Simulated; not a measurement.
Input

```yaml
crystal:
  lattice:
    - [3.7198249964, 0.0, 0.0]
    - [-1.8599124982, 3.2214629445, 0.0]
    - [0.0, 0.0, 6.0659538586]
  atoms:
    - { symbol: Tm, position: [0.3333333333, 0.6666666667, 0.25], spin: 1.188, spin_axis: [0, 0, 1] }
    - { symbol: Tm, position: [0.6666666667, 0.3333333333, 0.75], spin: 1.188, spin_axis: [0, 0, 1] }
hamiltonian:
  xc: blyp
  pseudopotentials:
    kind: paw_fr
    paw:
      Tm: "pseudopotentials/Tm.paw"
basis:
  ecutwfc: 420
  fft_grid_basis: typed
kpoints:
  mp_grid: { grid: [10, 10, 5], shift: [0, 0, 0] }
magnetization:
  noncollinear: true
  spin_orbit: true
scf:
  occupations: { method: fermi_dirac, width: 0.05 }
```

Output

```
band count auto-derived: 60 (N_el = 46.0; filled up to band 46; 56 by the electrons, moments and atoms)
Engine: dft, x86_64-unknown-linux-gnu
Pseudopotentials: kind: paw_fr
Pseudopotential: Tm, paw_fr, valence charge 23, recommended cutoff 420 eV (normal) 
Functional definition: BLYP
  parameter beta = 0.0042
  parameter a = 0.04918
  parameter b = 0.132
  parameter c = 0.2533
  parameter d = 0.349
  exchange = b88_x(beta = beta)
  correlation = lyp_c(a = a, b = b, c = c, d = d)
Crystal: 2 atoms, lattice volume = 72.690 Å³
Basis set: ecut = 420 eV, 1389 PW (Γ), exchange–correlation on 50×50×90 points (8 copies of the dense FFT grid, shifted against one another)
Bands: 60, of which v1, the nominal top of the filled ones, is band 46 counted from 1 (45 counted from 0)
Symmetry: 12 space group operations + 12 with time reversal
Magnetic group: BNS 194.270 (UNI 1500), of the structure as read, at distance tolerance 4.2e-5 Å
k-points: 42 of 500 (time reversal used)
Projection manifold: j_resolved (fully-relativistic pseudo-atomic orbitals)
Non-local potential: Tm, projectors of the file, l = 0: 3, l = 1: 4, l = 2: 4, l = 3: 6
PAW form: soft (Blöchl's): semilocal exchange-correlation on the pseudo side does not see the compensation charge
PAW frozen core: Tm, regenerated for the run's functional, and the local potential with it (the file was generated under x = pbe(κ = 0.804, μ = 0.2195149727645171), c = pbe(β = 0.06672455060314922))
PAW one-centre angular grid: Tm, 590 points (default); XC on its mesh's 2859 points in the sphere
Initial density: superposition of atomic densities (chi_scale 0.1, normalization cell)
Starting moments: Σ|m| = 2.376 μB on 2 of 2 sites
Initial wavefunctions: pseudopotential atomic-orbital guess
Functional: x = b88, c = lyp
SCF iter   1: F=—  HF=-25899.749216 eV  |F-HF|=—  |Δ(HF+E_count)|=         —  Δρ=6.98e-2  dr2=1.19e-1  dr2_m=8.66e-1  ethr=3.10e-3  |M|=2.30e0 ∫|m|=2.34e0 μB  |m|>n=0.0e0 m-floor=0.0e0 τ_xc=3.1e-20  β_m=0.30  ⟨swp⟩=7.3  Hψ=12560  notcnv=0  defer=7
Mixer restart at iter 1: flushing history
...
SCF 1 converged in 91 iterations: F = -25899.880026 eV  dr2 = 3.78e-9
SCF converged after 91 iterations
Stability not checked: this state was not tested for a lower state beside it, because this non-collinear magnet's GGA is evaluated by the locally collinear projection, under which the energy is not smooth in the magnetisation (locally_collinear_gga; see scf.lower_state_search)
Magnetization: |M| = 1.9497 μB,  M = (-0.0000, +0.0000, +1.9497) μB
Absolute magnetization: 2.3089 μB (∫|m|, with the PAW one-centre terms)
  site 0: m = (-0.0000, -0.0000, +0.9803) μB, |m| = 0.9803 μB  (R = 1.53 Å)
  site 1: m = (-0.0000, -0.0000, +0.9803) μB, |m| = 0.9803 μB  (R = 1.53 Å)
Free energy (F): -25899.880026 eV
Harris-Foulkes:  -25899.880110 eV  (|F-HF|=8.34e-5)
Internal energy: -25899.750687 eV  (E = F + TS)
E sigma→0 (E₀):  -25899.815357 eV
Entropy (-TS):   -0.129339 eV (-64.670 meV/atom)
Fermi energy:    10.654251 eV
--- Per-component energies (eV) ---
  E_band       = -37.374388
  E_kinetic    = 700.995220
  E_local      = -12779.649107  (includes V_loc(G=0)·N_el)
  E_nonlocal   = 2996.812378
  E_hartree    = 5369.650695
  E_xc         = -324.419342
  E_vxc        = -380.600944  (∫ρ·V_xc dr)
  E_paw        = -15221.483488  (= ΣΔE_a)
  E_vpaw       = -1314.230257  (= ΣTr[D̂ρ^β])
  E_aug_tail   = 0.000049  (compensation charges beyond the density's cutoff)
  E_ewald      = -6641.730180
  E_core_change = 0.073087  (= ΣΔE_core)
  E_smearing   = -0.129339  (= −TS)
  E_closure    = 0.000000  (closes the sum)
  Σ components = -25899.880026   (vs F -25899.880026, Δ=0.00e0)
--- Band table (eV; the first three rows and the last of 42) ---
  k-point 0: bands = ["-40.0337", "-40.0151", "-39.6153", "-39.5960", "-17.4829", "-17.3953", "-17.3006", "-17.2023", "-11.7944", "-11.6446", "-11.5852", "-11.5265", "-11.4963", "-11.3234", "-11.3079", "-11.2475", "5.6245", "5.6468", "8.5607", "8.5791", "8.6182", "8.6343", "8.7459", "8.7548", "8.7801", "8.7809", "8.9810", "8.9993", "9.0195", "9.0240", "9.2652", "9.2667", "9.8082", "9.8085", "9.8091", "9.8185", "9.9945", "10.0192", "10.0940", "10.1008", "10.3601", "10.3796", "10.3842", "10.4325", "10.6351", "10.6470", "10.7406", "10.7850", "11.1583", "11.2058", "12.9599", "13.0372", "13.0490", "13.1303", "13.1925", "13.2661", "13.4855", "13.5611", "13.7533", "13.8324"]
  k-point 1: bands = ["-40.0320", "-40.0169", "-39.6135", "-39.5978", "-17.4745", "-17.4036", "-17.2912", "-17.2117", "-11.7674", "-11.6155", "-11.5796", "-11.5322", "-11.5263", "-11.3557", "-11.3022", "-11.2533", "5.8559", "5.8796", "8.3485", "8.3803", "8.5619", "8.5769", "8.6349", "8.6429", "8.7468", "8.7540", "8.9828", "9.0025", "9.0130", "9.0227", "9.2627", "9.2667", "9.8095", "9.8098", "9.8102", "9.8152", "9.9946", "10.0112", "10.0944", "10.1018", "10.3546", "10.3732", "10.3955", "10.4401", "10.6370", "10.6429", "10.7467", "10.7837", "11.2849", "11.3404", "12.8160", "12.8840", "12.8939", "12.9678", "13.1140", "13.1694", "13.3366", "13.4153", "13.5735", "13.6493"]
  k-point 2: bands = ["-40.0273", "-40.0216", "-39.6086", "-39.6027", "-17.4525", "-17.4254", "-17.2665", "-17.2362", "-11.6953", "-11.6033", "-11.5650", "-11.5469", "-11.5378", "-11.4386", "-11.2871", "-11.2685", "6.5075", "6.5343", "7.4386", "7.4679", "8.5656", "8.5714", "8.6362", "8.6374", "8.7491", "8.7518", "8.9888", "8.9998", "9.0103", "9.0181", "9.2640", "9.2661", "9.8117", "9.8120", "9.8125", "9.8140", "9.9959", "10.0008", "10.0984", "10.1020", "10.3519", "10.3584", "10.4227", "10.4410", "10.6411", "10.6430", "10.7615", "10.7763", "11.6820", "11.7447", "12.2658", "12.3343", "12.8827", "12.9531", "13.0601", "13.0764", "13.1341", "13.1388", "13.2585", "13.3278"]
  k-point 41: bands = ["-40.0113", "-40.0106", "-39.5920", "-39.5913", "-17.5073", "-17.5038", "-17.3154", "-17.3117", "-11.8414", "-11.7824", "-11.6951", "-11.6451", "-11.6047", "-11.5256", "-11.4998", "-11.4160", "8.5518", "8.5576", "8.6358", "8.6384", "8.7348", "8.7476", "8.9801", "8.9898", "9.0214", "9.0240", "9.2484", "9.2573", "9.7346", "9.7657", "9.7729", "9.7963", "9.9343", "10.0009", "10.0301", "10.0416", "10.0495", "10.1825", "10.2217", "10.3307", "10.3707", "10.3846", "10.4149", "10.4929", "10.6299", "10.6676", "10.6978", "10.7206", "10.8392", "10.8979", "11.1222", "11.1825", "11.2637", "11.3127", "11.5864", "11.6385", "13.5328", "13.6335", "14.2694", "14.3722"]
```

The f occupation was not exhaustively searched.

Cost: the run behind this (2 atoms in its input) took 3.8 min of wall time on 4 threads (processor not recorded). The program was a development build.
